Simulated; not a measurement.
Zincblende CuI, relaxed with r2SCAN in a plane-wave code. It is cubic, F-43m (No. 216); conventional cell a = 6.024 Å, 27.33 Å³ an atom. Cu is surrounded by 4 I at 2.61 Å; I is surrounded by 4 Cu at 2.61 Å.

The axes x, y and z are those of this cell:
```
Cu I
1.0
     0.00000    3.01203    3.01203
     3.01203    0.00000    3.01203
     3.01203    3.01203    0.00000
Cu I
1 1
Direct
  0.00000 0.00000 0.00000
  0.25000 0.25000 0.25000
```

Unstrained: With PBE the gap is 1.173 eV and direct, at Γ. With r2SCAN the gap is 1.667 eV and direct, at Γ. With HSE06 the gap is 2.670 eV and direct, at Γ. Meshes: PBE 8×8×8, r2SCAN 8×8×8, HSE06 6×6×6. Strains are changes of length per length. After each strain the atoms were relaxed again with r2SCAN within the symmetry that the strain leaves, so tilts or polar shifts that break it weren't tested; points keep the names that they have in the unstrained zone. (Simulation; spin polarisation is off.)

(1) Estimate what uniaxial +3.35 % along [111], other directions held does to the gap.

(2) Apply uniaxial -0.31 % along x, other directions held. How far does the gap move, against the unstrained cell?

Answers

(1) PBE: the gap goes from 1.173 to 1.060 eV (-0.113 eV); with r2SCAN the top three valence levels at Γ, degenerate before, become 2+1 from the top over 51 meV. r2SCAN: the gap goes from 1.667 to 1.545 eV (-0.122 eV). HSE06: the gap goes from 2.670 to 2.568 eV (-0.102 eV). The r2SCAN energy rises by 6.9 meV an atom.

(2) PBE: the gap goes from 1.173 to 1.178 eV (+0.005 eV). r2SCAN: the gap goes from 1.667 to 1.672 eV (+0.005 eV). The r2SCAN energy rises by 0.0 meV an atom.

No spin-orbit coupling is included; it can move band edges with weight on the heavy atoms by tenths of an eV.

The meshes of the hybrids are coarse, so their gaps aren't converged to the digits shown.

The splittings at Γ are without spin-orbit coupling, which regroups them where it is of like size or larger.

Wall times with 2 atoms in the input: PBE single point (3 runs), 5.7 to 6.9 s each; r2SCAN single point (3 runs), 14 to 16 s each; HSE06 single point (2 runs), 2.9 to 4.4 min each. They ran on 2 to 4 threads (processor not recorded). Launch command of the longest: `dft run input.yaml --threads 2 --pin off --max-ram 2211MiB --backend cpu --events-out ev --progress --plain --runs-dir out`. The times give a sense of scale, and aren't a controlled comparison. The program was a development build.
